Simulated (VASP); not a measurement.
InAs (strained wurtzite): a PBE single-point calculation in VASP

INCAR

```
ISMEAR = -1
GGA = PE
IBRION = -1
SIGMA = 0.02
ENCUT = 520
NELM = 120
ISIF = 2
LWAVE = .FALSE.
NSW = 0
LCHARG = .FALSE.
LREAL = .FALSE.
NBANDS = 26
EDIFF = 1E-7
LASPH = .TRUE.
PREC = Accurate
```

KPOINTS

```
KPOINTS created by Atomic Simulation Environment
0
Gamma
12 12 4
0 0 0
```

KPOINTS_OPT

```
special points
7
Reciprocal
0.0000000000 0.0000000000 0.0000000000 1
0.5000000000 0.0000000000 0.0000000000 1
0.3333333333 0.3333333333 0.0000000000 1
0.0000000000 0.0000000000 0.5000000000 1
0.5000000000 0.0000000000 0.5000000000 1
0.3333333333 0.3333333333 0.5000000000 1
0.0000000000 0.0000000000 -0.0553390000 1
```

POSCAR

```
In As
 1.0000000000000000
     4.3120589091025323    0.0000000000288676    0.0000000000000000
    -2.1560294545762662    3.7343525578833732    0.0000000000000000
     0.0000000000000000    0.0000000000000000    7.2915454580999999
 In  As
   2   2
Cartesian
 -0.0000000000166664  2.4895683719318713  0.0170931766396923
  2.1560294545429333  1.2447841859803694  3.6628659056896931
 -0.0000000000166664  2.4895683719318713  2.7172363701478077
  2.1560294545429333  1.2447841859803694  6.3630090991978072
```

VASP ran with the recommended PBE PAW datasets (36 valence electrons in the cell).

Command

```
mpirun -np 1 vasp_std
```

OSZICAR

```
N       E                     dE             d eps       ncg     rms          rms(c)
DAV:   1     0.296669888505E+03    0.29667E+03   -0.16463E+04  2964   0.152E+03
DAV:   2     0.139523939406E+02   -0.28272E+03   -0.27378E+03  3012   0.366E+02
DAV:   3    -0.147726852734E+02   -0.28725E+02   -0.28404E+02  3788   0.131E+02
DAV:   4    -0.158694644325E+02   -0.10968E+01   -0.10939E+01  3478   0.273E+01
DAV:   5    -0.159145954184E+02   -0.45131E-01   -0.45125E-01  4594   0.525E+00    0.594E+00
DAV:   6    -0.154208287419E+02    0.49377E+00   -0.82929E-01  4044   0.119E+01    0.323E+00
DAV:   7    -0.153878129330E+02    0.33016E-01   -0.40828E-01  4552   0.378E+00    0.900E-01
DAV:   8    -0.153876465021E+02    0.16643E-03   -0.43024E-02  4238   0.233E+00    0.332E-01
DAV:   9    -0.153882323218E+02   -0.58582E-03   -0.41065E-03  4322   0.818E-01    0.147E-01
DAV:  10    -0.153887653005E+02   -0.53298E-03   -0.63750E-04  3400   0.148E-01    0.802E-02
DAV:  11    -0.153889501603E+02   -0.18486E-03   -0.38160E-04  3234   0.174E-01    0.466E-02
DAV:  12    -0.153889440129E+02    0.61474E-05   -0.24173E-05  3952   0.425E-02    0.130E-02
DAV:  13    -0.153889470287E+02   -0.30158E-05   -0.13960E-05  3668   0.183E-02    0.475E-03
DAV:  14    -0.153889470476E+02   -0.18869E-07   -0.21310E-06  3384   0.819E-03    0.405E-03
DAV:  15    -0.153889470883E+02   -0.40726E-07   -0.36714E-07  3262   0.282E-03
   1 F= -.15388947E+02 E0= -.15388880E+02  d E =-.133712E-03
       N       E                     dE             ncg
DAV:   1     0.452774073021E+04   -0.38862E+04      364
DAV:   2     0.257192101124E+04   -0.19558E+04      372
DAV:   3     0.236380061103E+04   -0.20812E+03      462
DAV:   4     0.235551098114E+04   -0.82896E+01      422
DAV:   5     0.235516722149E+04   -0.34376E+00      568
DAV:   6     0.235516337143E+04   -0.38501E-02      462
DAV:   7     0.235516324013E+04   -0.13129E-03      544
DAV:   8     0.235516323646E+04   -0.36731E-05      494
DAV:   9     0.235516323633E+04   -0.13149E-06      424
DAV:  10     0.235516323631E+04   -0.15139E-07      278
```

From OUTCAR

```
k-points           NKPTS =     57   k-points in BZ     NKDIM =     57   number of bands    NBANDS=     26

   NELECT =      36.0000    total number of electrons

   dimension x,y,z NGX =    32 NGY =   32 NGZ =   54
   dimension x,y,z NGXF=    64 NGYF=   64 NGZF=  108

  energy-cutoff  :      520.00
  volume of cell :      117.41
      direct lattice vectors                 reciprocal lattice vectors
     4.312058909  0.000000000  0.000000000     0.231907778  0.133892018  0.000000000
    -2.156029455  3.734352558  0.000000000    -0.000000000  0.267784036  0.000000000
     0.000000000  0.000000000  7.291545458     0.000000000  0.000000000  0.137145137

 k-points in reciprocal lattice and weights: KPOINTS created by Atomic Simulation Env
   0.00000000  0.00000000  0.00000000       0.002
   0.08333333  0.00000000  0.00000000       0.010
   0.16666667  0.00000000  0.00000000       0.010
   0.25000000 -0.00000000  0.00000000       0.010
   0.33333333 -0.00000000  0.00000000       0.010
   0.41666667 -0.00000000  0.00000000       0.010
   0.50000000 -0.00000000  0.00000000       0.005
   0.08333333  0.08333333  0.00000000       0.010
   ...

 E-fermi :   4.0259

 k-point     1 :       0.0000    0.0000    0.0000
  band No.  band energies     occupation
      1     -10.4480      2.00000
      2     -10.3636      2.00000
      3     -10.3629      2.00000
      4     -10.3629      2.00000
      5     -10.3477      2.00000
      6     -10.3477      2.00000
      7     -10.2712      2.00000
      8     -10.2712      2.00000
      9     -10.2551      2.00000
     10     -10.2551      2.00000
     11      -7.5722      2.00000
     12      -6.3650      2.00000
     13      -1.6113      2.00000
     14       3.1192      2.00000
     15       3.1192      2.00000
     16       3.4129      2.00000
     17       3.7903      1.99998
     18       4.0215      1.10894
     19       4.0215      1.10894
     20       4.8350      0.00000
     21       7.8065      0.00000
     22       7.8065      0.00000
     23       7.8084      0.00000
     24       9.2349      0.00000
     25       9.2349      0.00000
     26      11.1204      0.00000

 k-point     2 :       0.0833    0.0000    0.0000
  band No.  band energies     occupation
      1     -10.4527      2.00000
      2     -10.3705      2.00000
      3     -10.3614      2.00000
      4     -10.3606      2.00000
      5     -10.3448      2.00000
      6     -10.3442      2.00000
      7     -10.2722      2.00000
      8     -10.2710      2.00000
      9     -10.2565      2.00000
     10     -10.2545      2.00000
     11      -7.5125      2.00000
     12      -6.3219      2.00000
     13      -1.5824      2.00000
     14       2.5567      2.00000
     15       2.7393      2.00000
     16       3.0035      2.00000
     17       3.6980      2.00000
     18       3.9458      1.96408
     19       4.6004      0.00000
     20       5.3618      0.00000
     21       7.6211      0.00000
     22       7.9311      0.00000
     23       7.9667      0.00000
     24       9.1259      0.00000
     25       9.4494      0.00000
     26      10.9215      0.00000

 k-point     3 :       0.1667    0.0000    0.0000
  band No.  band energies     occupation
      1     -10.4647      2.00000
      2     -10.3908      2.00000
      3     -10.3556      2.00000
      4     -10.3546      2.00000
      5     -10.3371      2.00000
      6     -10.3351      2.00000
      7     -10.2748      2.00000
      8     -10.2700      2.00000
      9     -10.2604      2.00000
     10     -10.2530      2.00000
     11      -7.3392      2.00000
     12      -6.2013      2.00000
     13      -1.5147      2.00000
     14       1.6291      2.00000
     15       1.8210      2.00000
     16       2.7271      2.00000
     17       3.4996      2.00000
     18       3.7440      2.00000
     19       5.1745      0.00000
     20       5.9800      0.00000
     21       7.5512      0.00000
     22       8.1538      0.00000
     23       8.2208      0.00000
     24       9.2181      0.00000
     25      10.0225      0.00000
     26      10.2295      0.00000

 k-point     4 :       0.2500   -0.0000    0.0000
  band No.  band energies     occupation
      1     -10.4801      2.00000
      2     -10.4176      2.00000
      3     -10.3485      2.00000
      4     -10.3477      2.00000
      5     -10.3270      2.00000
      6     -10.3233      2.00000
      7     -10.2781      2.00000
      8     -10.2671      2.00000
      9     -10.2654      2.00000
     10     -10.2507      2.00000
     11      -7.0707      2.00000
     12      -6.0320      2.00000
     13      -1.4721      2.00000
     14       0.7409      2.00000
     15       1.0502      2.00000
     16       2.4113      2.00000
     17       3.1625      2.00000
     18       3.4883      2.00000
     19       5.5480      0.00000
     20       6.0161      0.00000
     21       7.8343      0.00000
     22       8.1168      0.00000
     23       8.4736      0.00000
     24       9.8664      0.00000
     25      10.1285      0.00000
     26      10.5045      0.00000

 k-point     5 :       0.3333   -0.0000    0.0000
  band No.  band energies     occupation
      1     -10.4942      2.00000
      2     -10.4439      2.00000
      3     -10.3422      2.00000
      4     -10.3419      2.00000
      5     -10.3176      2.00000
      6     -10.3122      2.00000
      7     -10.2812      2.00000
      8     -10.2699      2.00000
      9     -10.2624      2.00000
     10     -10.2478      2.00000
     11      -6.7430      2.00000
     12      -5.8698      2.00000
     13      -1.5359      2.00000
     14      -0.0717      2.00000
     15       0.6740      2.00000
     16       2.1411      2.00000
     17       2.7311      2.00000
     18       3.2558      2.00000
     19       5.7381      0.00000
     20       5.8858      0.00000
     21       7.6817      0.00000
     22       8.3068      0.00000
     23       8.5701      0.00000
     24      10.0781      0.00000
     25      10.5702      0.00000
     26      11.0579      0.00000

 k-point     6 :       0.4167   -0.0000    0.0000
  band No.  band energies     occupation
      1     -10.5038      2.00000
      2     -10.4631      2.00000
      3     -10.3392      2.00000
      4     -10.3376      2.00000
      5     -10.3113      2.00000
      6     -10.3043      2.00000
      7     -10.2837      2.00000
      8     -10.2726      2.00000
      9     -10.2577      2.00000
     10     -10.2452      2.00000
     11      -6.4264      2.00000
     12      -5.7870      2.00000
     13      -1.6481      2.00000
     14      -0.6985      2.00000
     15       0.6593      2.00000
     16       1.9636      2.00000
     17       2.3217      2.00000
     18       3.0983      2.00000
     19       5.7555      0.00000
     20       5.8405      0.00000
     21       7.5069      0.00000
     22       8.5712      0.00000
     23       8.5832      0.00000
     24       9.6789      0.00000
     25      10.8755      0.00000
     26      12.0917      0.00000

 k-point     7 :       0.5000   -0.0000    0.0000
  band No.  band energies     occupation
      1     -10.5070      2.00000
      2     -10.4702      2.00000
      3     -10.3383      2.00000
      4     -10.3362      2.00000
      5     -10.3092      2.00000
      6     -10.3014      2.00000
      7     -10.2847      2.00000
      8     -10.2733      2.00000
      9     -10.2557      2.00000
     10     -10.2441      2.00000
     11      -6.2717      2.00000
     12      -5.7860      2.00000
     13      -1.6812      2.00000
     14      -0.9579      2.00000
     15       0.7215      2.00000
     16       1.9021      2.00000
     17       2.1339      2.00000
     18       3.0430      2.00000
     19       5.7310      0.00000
     20       5.8438      0.00000
     21       7.4406      0.00000
     22       8.5619      0.00000
     23       8.8614      0.00000
     24       9.3364      0.00000
     25      10.9624      0.00000
     26      12.0657      0.00000

 k-point     8 :       0.0833    0.0833    0.0000
  band No.  band energies     occupation
      1     -10.4609      2.00000
      2     -10.3844      2.00000
      3     -10.3574      2.00000
      4     -10.3565      2.00000
      5     -10.3393      2.00000
      6     -10.3383      2.00000
      7     -10.2737      2.00000
      8     -10.2708      2.00000
      9     -10.2588      2.00000
     10     -10.2538      2.00000
     11      -7.3959      2.00000
     12      -6.2399      2.00000
     13      -1.5337      2.00000
     14       1.9529      2.00000
     15       2.0040      2.00000
     16       2.7864      2.00000
     17       3.5735      2.00000
     18       3.7569      2.00000
     19       5.0773      0.00000
     20       5.9475      0.00000
     21       7.4224      0.00000
     22       8.1184      0.00000
     23       8.2235      0.00000
     24       9.0142      0.00000
     25       9.8599      0.00000
     26      10.6564      0.00000

 ...

  Total        0.8424505      0.8424505     -0.7286837     -0.0000000     -0.0000000      0.0000000
  in kB       11.4956985     11.4956985     -9.9432885     -0.0000000     -0.0000000      0.0000000
  external PRESSURE =       4.3493695 kB  Pullay stress =       0.0000000 kB

 POSITION                                       TOTAL-FORCE (eV/Angst)
 -----------------------------------------------------------------------------------
     -0.00000      2.48957      0.01709        -0.000000      0.000000      0.010405
      2.15603      1.24478      3.66287         0.000000     -0.000000      0.010405
     -0.00000      2.48957      2.71724        -0.000000      0.000000     -0.010405
      2.15603      1.24478      6.36301         0.000000     -0.000000     -0.010405
 -----------------------------------------------------------------------------------
    total drift:                                0.000000      0.000000      0.000538

  FREE ENERGIE OF THE ION-ELECTRON SYSTEM (eV)
  ---------------------------------------------------
  free  energy   TOTEN  =       -15.3889470883 eV

  energy  without entropy=      -15.3888133763  energy(sigma->0) =      -15.38888023
```

The gap between bands v and c is -0.01 eV (bands overlap: a metal). The least direct gap is 0.00 eV and the pressure is 0.4 GPa. The largest force is 0.01 eV/Å.

Band v is the last that the valence electrons fill when counted band by band, and c is the next.

The run took about 2.2 min on one core of a shared host (Intel Xeon Platinum 8488C) and held 0.39 GiB at most.
